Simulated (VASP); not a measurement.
# GaSb (F-43m) in VASP: further runs, part 2 of 2

VASP 6.6.1.

### 3 Single point, r2SCAN

This run uses another cell than the first one, of 28.81 Å³/atom.

Input file POSCAR:

```
GaSb
1.0
    0.0000000000      3.0657045325      3.0657045325
    3.0657045325      0.0000000000      3.0657045325
    3.0657045325      3.0657045325      0.0000000000
Ga Sb
1 1
Direct
    0.0000000000      0.0000000000      0.0000000000
    0.2500000000      0.2500000000      0.2500000000
```

Input file INCAR.step1:

```
PREC = Accurate
ENCUT = 550
ISMEAR = 0
SIGMA = 0.01
LREAL = F
LASPH = T
NELM = 120
NBANDS = 16
GGA = PE
ALGO = Normal
EDIFF = 1E-5
LWAVE = T
LCHARG = F
GGA_COMPAT = F
```

Input file INCAR.step2:

```
PREC = Accurate
ENCUT = 550
EDIFF = 1E-6
ISMEAR = 0
SIGMA = 0.01
LREAL = F
LASPH = T
NELM = 120
ALGO = Normal
ISIF = 2
LWAVE = F
LCHARG = F
METAGGA = R2SCAN
LMIXTAU = T
NBANDS = 16
ISTART = 1
GGA_COMPAT = F
```

Input file KPOINTS:

```
regular mesh
0
Gamma
  6 6 6
```

Potentials or basis: VASP PAW PBE potentials, release 64 (Ga_d, Sb).

Run with:

```console
> cat potpaw_PBE.64/Ga_d/POTCAR potpaw_PBE.64/Sb/POTCAR > POTCAR
> cp INCAR.step1 INCAR
> mpirun -np 1 vasp_std > vasp.out
> cp INCAR.step2 INCAR
> mpirun -np 1 vasp_std > vasp.out
```

OUTCAR:

```text
PREC = Accurate
   ENCUT = 550
   EDIFF = 1E-6
   ISMEAR = 0
   LREAL = F
   LASPH = T
   NELM = 120
   ISIF = 2
   METAGGA = R2SCAN
   ISTART = 1

 ion  position               nearest neighbor table
   1  0.000  0.000  0.000-   2 2.65   2 2.65   2 2.65   2 2.65
   2  0.250  0.250  0.250-   1 2.65   1 2.65   1 2.65   1 2.65

  LATTYP: Found a face centered cubic cell.
 ALAT       =     6.1314090650

  Lattice vectors:

 A1 = (   0.0000000000,   3.0657045325,   3.0657045325)
 A2 = (   3.0657045325,   0.0000000000,   3.0657045325)
 A3 = (   3.0657045325,   3.0657045325,   0.0000000000)

Analysis of symmetry for initial positions (statically):
=====================================================================
 Subroutine PRICEL returns:
 Original cell was already a primitive cell.

 Routine SETGRP: Setting up the symmetry group for a
 face centered cubic supercell.

 Subroutine GETGRP returns: Found 24 space group operations
 (whereof 24 operations were pure point group operations)
 out of a pool of 48 trial point group operations.

The static configuration has the point symmetry T_d .

Analysis of symmetry for dynamics (positions and initial velocities):
=====================================================================
 Subroutine PRICEL returns:
 Original cell was already a primitive cell.

 Routine SETGRP: Setting up the symmetry group for a
 face centered cubic supercell.

 Subroutine GETGRP returns: Found 24 space group operations
 (whereof 24 operations were pure point group operations)
 out of a pool of 48 trial point group operations.

The dynamic configuration has the point symmetry T_d .

 Subroutine INISYM returns: Found 24 space group operations
 (whereof 24 operations are pure point group operations),
[... 101 lines left out ...]
   EFERMI =   0.00;   METHOD = LEGACY
   ISMEAR =     0;   SIGMA  =   0.01  broadening in eV -4-tet -1-fermi 0-gaus
   EFERMI_NEDOS =   21; number of points for ismear=-14 and -15
   IALGO  =     38    algorithm
   IMIX   =      4    mixing-type and parameters
     AMIX     =   0.40;   BMIX     =  1.00
     AMIX_MAG =   1.60;   BMIX_MAG =  1.00
  volume/ion in A,a.u.               =      28.81       194.44
  Fermi-wavevector in a.u.,A,eV,Ry     =   1.110773  2.099057 16.787099  1.233817
  Thomas-Fermi vector in A             =   2.247329
   LORBIT       =      0    0 simple, 1 ext, 2 COOP (PROOUT), +10 PAW based schemes
   METAGGA = R2SCAN    functional components
   LHFCALC =     F    Hartree Fock is set to
   AEXX    =    0.0000 exact exchange contribution
   IVDW    =     0    specifies the selected vdW correction
   LEPSILON=     F    determine dielectric tensor
   LRPA    =     F    only Hartree local field effects (RPA)
 non-spin polarized calculation
 Gauss-broadening in eV      SIGMA  =   0.01
  energy-cutoff  :      550.00
  volume of cell :       57.63
 maximum number of plane-waves:      1711
 NGX is ok and might be reduce to    36

 number of electron      18.0000004 magnetization

 Free energy of the ion-electron system (eV)
  ---------------------------------------------------
  ext. energy  EPLUGINS =         0.00000000
  ---------------------------------------------------
  free energy    TOTEN  =       -37.57911822 eV

  energy without entropy =      -37.57911822  energy(sigma->0) =      -37.57911822

 E-fermi :   4.6700     XC(G=0):  -9.6875

 val. band max:        4.6233444720   @ k =   0.0000   0.0000   0.0000
 cond. band min:       5.0222852871   @ k =   0.0000   0.0000   0.0000
 fundamental gap:      0.3989408151
 Fermi energy:         4.6699720533

 k-point     1 :       0.0000    0.0000    0.0000
  band No.  band energies     occupation
      1     -10.8710      2.00000
      2     -10.8710      2.00000
      3     -10.8710      2.00000
      4     -10.8154      2.00000
      5     -10.8154      2.00000
      6      -7.2603      2.00000
[... 281 lines left out ...]
      3     -10.8461      2.00000
      4     -10.8236      2.00000
      5     -10.8134      2.00000
      6      -4.6412      2.00000
[... 8 lines left out ...]
     15      15.1660      0.00000
     16      16.5826      0.00000

------------------------ aborting loop because EDIFF is reached ----------------------------------------

  FORCE on cell =-STRESS in cart. coord.  units (eV):
  Direction    XX          YY          ZZ          XY          YZ          ZX
  --------------------------------------------------------------------------------------
  -------------------------------------------------------------------------------------
  Total        0.0261571      0.0261571      0.0261571      0.0000000      0.0000000      0.0000000
  in kB        0.7272431      0.7272431      0.7272431      0.0000000      0.0000000      0.0000000
  external PRESSURE =       0.7272431 kB  Pullay stress =       0.0000000 kB

 VOLUME and BASIS-vectors are now :
 -----------------------------------------------------------------------------
  energy-cutoff  :      550.00
  volume of cell :       57.63
      direct lattice vectors                 reciprocal lattice vectors
     0.000000000  3.065704532  3.065704532    -0.163094647  0.163094647  0.163094647
     3.065704532  0.000000000  3.065704532     0.163094647 -0.163094647  0.163094647
     3.065704532  3.065704532  0.000000000     0.163094647  0.163094647 -0.163094647

 POSITION                                       TOTAL-FORCE (eV/Angst)
 -----------------------------------------------------------------------------------
      0.00000      0.00000      0.00000         0.000000      0.000000      0.000000
      1.53285      1.53285      1.53285        -0.000000     -0.000000     -0.000000
 -----------------------------------------------------------------------------------
    total drift:                                0.000000      0.000000     -0.000000

  FREE ENERGIE OF THE ION-ELECTRON SYSTEM (eV)
  ---------------------------------------------------
  free  energy   TOTEN  =       -37.5791182184 eV

  energy  without entropy=      -37.5791182184  energy(sigma->0) =      -37.57911822
```

OUTCAR.step1:

```text
PREC = Accurate
   ENCUT = 550
   ISMEAR = 0
   LREAL = F
   LASPH = T
[... 514 lines left out ...]
 -----------------------------------------------------------------------------------
      0.00000      0.00000      0.00000         0.000000      0.000000      0.000000
      1.53285      1.53285      1.53285        -0.000000     -0.000000     -0.000000
 -----------------------------------------------------------------------------------
    total drift:                                0.000000      0.000000      0.000000

  FREE ENERGIE OF THE ION-ELECTRON SYSTEM (eV)
  ---------------------------------------------------
  free  energy   TOTEN  =        -7.3262625182 eV

  energy  without entropy=       -7.3261882521  energy(sigma->0) =       -7.32622539
```

OSZICAR.step1:

```text
N       E                     dE             d eps       ncg     rms          rms(c)
DAV:   1     0.829087367740E+02    0.82909E+02   -0.87949E+03   512   0.139E+03
DAV:   2    -0.105043099324E+01   -0.83959E+02   -0.81073E+02   624   0.301E+02
DAV:   3    -0.726400274692E+01   -0.62136E+01   -0.62025E+01   584   0.651E+01
DAV:   4    -0.737936123644E+01   -0.11536E+00   -0.11533E+00   672   0.993E+00
DAV:   5    -0.738201743841E+01   -0.26562E-02   -0.26562E-02   656   0.133E+00    0.317E+00
DAV:   6    -0.733759821740E+01    0.44419E-01   -0.65412E-02   768   0.394E+00    0.190E+00
DAV:   7    -0.732457472494E+01    0.13023E-01   -0.37517E-02   568   0.149E+00    0.375E-01
DAV:   8    -0.732569137830E+01   -0.11167E-02   -0.42226E-03   688   0.687E-01    0.840E-02
DAV:   9    -0.732620604191E+01   -0.51466E-03   -0.68523E-04   608   0.180E-01    0.307E-02
DAV:  10    -0.732623881171E+01   -0.32770E-04   -0.37344E-05   616   0.430E-02    0.106E-02
DAV:  11    -0.732626167356E+01   -0.22862E-04   -0.33811E-05   608   0.438E-02    0.476E-03
DAV:  12    -0.732626251825E+01   -0.84468E-06   -0.15551E-06   472   0.116E-02
   1 F= -.73262625E+01 E0= -.73262254E+01  d E =-.742661E-04
```

It took 73 s on 1 thread of Intel Xeon 8481C, shared host; peak memory 0.21 GiB.

What came out:

```yaml
Free_energy: -37.5791 eV
Pressure: 0.1 GPa
Band_gap_on_the_k_mesh: 0.40 eV
```

Caveat: semilocal functionals underestimate gaps, and a narrow one can read as zero; the PAW data sets were made with another functional, which shifts forces and pressure a little; spin-orbit coupling is left out, which moves the levels of the heavy elements.

### 4 Relaxation of cell and atoms, r2SCAN

This run uses another cell than the first one, of 28.62 Å³/atom.

Input file POSCAR:

```
GaSb
1.0
    0.0000000000      3.0590000000      3.0590000000
    3.0590000000      0.0000000000      3.0590000000
    3.0590000000      3.0590000000      0.0000000000
Ga Sb
1 1
Direct
    0.0000000000      0.0000000000      0.0000000000
    0.2500000000      0.2500000000      0.2500000000
```

Input file INCAR.step1:

```
ALGO = Normal
EDIFF = 1E-5
EDIFFG = -0.005
ENCUT = 550
GGA = PE
GGA_COMPAT = F
IBRION = 2
ISIF = 3
ISMEAR = 0
LASPH = T
LCHARG = F
LREAL = F
LWAVE = T
NELM = 120
NELMIN = 4
NSW = 100
PREC = Accurate
SIGMA = 0.01
```

Input file INCAR.step2:

```
ALGO = Normal
EDIFF = 1E-7
EDIFFG = -0.02
ENCUT = 550
GGA_COMPAT = F
IBRION = 2
ISIF = 3
ISMEAR = 0
ISTART = 1
LASPH = T
LCHARG = F
LMIXTAU = T
LREAL = F
LWAVE = F
METAGGA = R2SCAN
NELM = 120
NELMIN = 4
NSW = 60
PREC = Accurate
SIGMA = 0.01
```

Input file KPOINTS:

```
k-points
0
Gamma
  6 6 6
```

Run with:

```console
> cat potpaw_PBE.64/Ga_d/POTCAR potpaw_PBE.64/Sb/POTCAR > POTCAR
> cp INCAR.step1 INCAR
> mpirun -np 1 vasp_std > vasp.out
> cp INCAR.step2 INCAR
> mpirun -np 1 vasp_std > vasp.out
```

Wall time 3.3 min (1 thread of Intel Xeon 8481C, shared host); peak memory 0.23 GiB.

The run converged. Its results:

| Property | Result |
| --- | --- |
| Free energy | -37.5791 eV |
| Relaxed volume | 28.84 Å³/atom |
| Relaxed cell | a = 4.337 Å, b = 4.337 Å, c = 4.337 Å, α = 60.00°, β = 60.00°, γ = 60.00° |
| Space group after relaxing (to 0.1 Å) | F-43m (No. 216) |
| Energy gained by relaxing | 0.3 meV/atom |
| Ionic steps | 3 |
| Pressure after relaxing | 0.0 GPa |
| Band gap on the k mesh | 0.39 eV |

The path:
| step | energy change (eV) | largest force (eV/Å) | pressure (GPa) | volume (Å³) |
| --- | --- | --- | --- | --- |
| 1 | 0.0000 | 0.0000 | 0.44 | 57.25 |
| 2 | -0.0005 | 0.0000 | -0.18 | 57.91 |
| 3 | -0.0006 | 0.0000 | 0.02 | 57.69 |

Final structure:
```
Ga Sb
1.0
     0.00000    3.06682    3.06682
     3.06682    0.00000    3.06682
     3.06682    3.06682    0.00000
Ga Sb
1 1
Direct
  0.00000 0.00000 0.00000
  0.25000 0.25000 0.25000
```

Levels at points of the mesh, in eV from the valence-band top:
```tsv
k point	band 6	band 7	band 8	band 9	band 10	band 11	band 12	band 13
(0.00, 0.00, 0.00)	-11.88	0.00	0.00	0.00	0.39	2.98	2.98	2.98
(0.50, 0.00, 0.00)	-10.17	-6.54	-1.20	-1.20	0.66	4.01	4.01	6.92
(0.50, 0.50, 0.00)	-9.30	-7.02	-2.67	-2.67	1.12	1.49	9.21	9.21
```

Caveat: semilocal functionals underestimate gaps, and a narrow one can read as zero; the PAW data sets were made with another functional, which shifts forces and pressure a little; spin-orbit coupling is left out, which moves the levels of the heavy elements.

### 5 Relaxation of cell and atoms, r2SCAN+rVV10

This run uses another cell than the first one, of 28.62 Å³/atom.

POSCAR is that of step 4.

Input file INCAR.step1:

```
  ALGO = Normal
  EDIFF = 1E-5
  EDIFFG = -0.005
  ENCUT = 550
  GGA = PE
  GGA_COMPAT = F
  IBRION = 2
  ISIF = 3
  ISMEAR = 0
  LASPH = T
  LCHARG = F
  LREAL = F
  LWAVE = T
  NELM = 120
  NELMIN = 4
  NSW = 100
  PREC = Accurate
  SIGMA = 0.01
```

Input file INCAR.step2:

```
  ALGO = Normal
  BPARAM = 11.95
  CPARAM = 0.0093
  EDIFF = 1E-7
  EDIFFG = -0.02
  ENCUT = 550
  GGA_COMPAT = F
  IBRION = 2
  ISIF = 3
  ISMEAR = 0
  ISTART = 1
  IVDW_NL = 2
  LASPH = T
  LCHARG = F
  LMIXTAU = T
  LREAL = F
  LUSE_VDW = T
  LWAVE = F
  METAGGA = R2SCAN
  NELM = 120
  NELMIN = 4
  NSW = 60
  PREC = Accurate
  SIGMA = 0.01
```

KPOINTS is that of step 4.

Run with:

```console
> cat potpaw_PBE.64/Ga_d/POTCAR potpaw_PBE.64/Sb/POTCAR > POTCAR
> cp INCAR.step1 INCAR
> mpirun -np 1 vasp_std > vasp.out
> cp INCAR.step2 INCAR
> mpirun -np 1 vasp_std > vasp.out
```

Run time: 4.2 min. Hardware: 1 thread of Intel Xeon 8481C, shared host; peak memory 0.4 GiB.

Results (log left out):

```
Free energy                           : -36.9571 eV
Relaxed volume                        : 28.48 Å³/atom
Relaxed cell                          : a = 4.319 Å, b = 4.319 Å, c = 4.319 Å, α = 60.00°, β = 60.00°, γ = 60.00°
Space group after relaxing (to 0.1 Å) : F-43m (No. 216)
Energy gained by relaxing             : 0.1 meV/atom
Ionic steps                           : 2
Pressure after relaxing               : 0.1 GPa
Band gap on the k mesh                : 0.49 eV
```

Step by step:
| step | energy change (eV) | largest force (eV/Å) | pressure (GPa) | volume (Å³) |
| --- | --- | --- | --- | --- |
| 1 | 0.0000 | 0.0000 | -0.20 | 57.25 |
| 2 | -0.0001 | 0.0000 | 0.09 | 56.96 |

Final structure:
```
Ga Sb
1.0
     0.00000    3.05385    3.05385
     3.05385    0.00000    3.05385
     3.05385    3.05385    0.00000
Ga Sb
1 1
Direct
  0.00000 0.00000 0.00000
  0.25000 0.25000 0.25000
```

Levels at points of the mesh, in eV from the valence-band top:
| k point | band 7 | band 8 | band 9 | band 10 | band 11 | band 12 |
| --- | --- | --- | --- | --- | --- | --- |
| (0.00, 0.00, 0.00) | 0.00 | 0.00 | 0.00 | 0.49 | 2.96 | 2.96 |
| (0.50, 0.00, 0.00) | -6.62 | -1.23 | -1.23 | 0.67 | 3.98 | 3.98 |
| (0.50, 0.50, 0.00) | -7.08 | -2.73 | -2.73 | 1.07 | 1.40 | 9.29 |

Caveat: semilocal functionals underestimate gaps, and a narrow one can read as zero; the PAW data sets were made with another functional, which shifts forces and pressure a little; spin-orbit coupling is left out, which moves the levels of the heavy elements. A k mesh can miss the band edges.

### 6 Overview

| task | level | cell | gap on the mesh (eV) | pressure (GPa) | relaxed volume (Å³/atom) |
| --- | --- | --- | --- | --- | --- |
| single point | r2SCAN+rVV10 | a = 4.316 Å, angles 60.0°, 2 atoms | 0.50 | 0.2 | - |
| single point | r2SCAN | a = 4.336 Å, angles 60.0°, 2 atoms | 0.40 | 0.1 | - |
| relaxation of cell and atoms | r2SCAN | relaxed from a = 4.326 Å, angles 60.0°, 2 atoms | 0.39 | 0.0 | 28.84 |
| relaxation of cell and atoms | r2SCAN+rVV10 | relaxed from a = 4.326 Å, angles 60.0°, 2 atoms | 0.49 | 0.1 | 28.48 |

Alike in all rows: potentials or basis VASP PAW PBE potentials, release 64 (Ga_d, Sb); no spin polarisation; k mesh 6 × 6 × 6; cutoff (eV) 550; smearing gaussian 0.01 eV.

Caveats: semilocal functionals underestimate gaps, and a narrow one can read as zero; the PAW data sets were made with another functional, which shifts forces and pressure a little; spin-orbit coupling is left out, which moves the levels of the heavy elements.

Absolute energies hang on the potentials; compare differences alone.

### 7 How close it comes

Step 2. Against the measured gap of GaSb, 0.811 eV (direct; 4.2 K; a printed reference work, data compilation), the calculated 0.50 eV is off by -0.31 eV. Spin-orbit coupling on Ga, Sb is left out. The value is that of r2SCAN+rVV10 on a finite k mesh, which can miss the band edges, without temperature or zero-point motion.

Step 3. Measured gap of GaSb: 0.811 eV (direct; 4.2 K; a printed reference work, data compilation). This calculation gives 0.40 eV (-0.41 eV). Spin-orbit coupling on Ga, Sb is left out. The value is that of r2SCAN on a finite k mesh, which can miss the band edges, without temperature or zero-point motion.
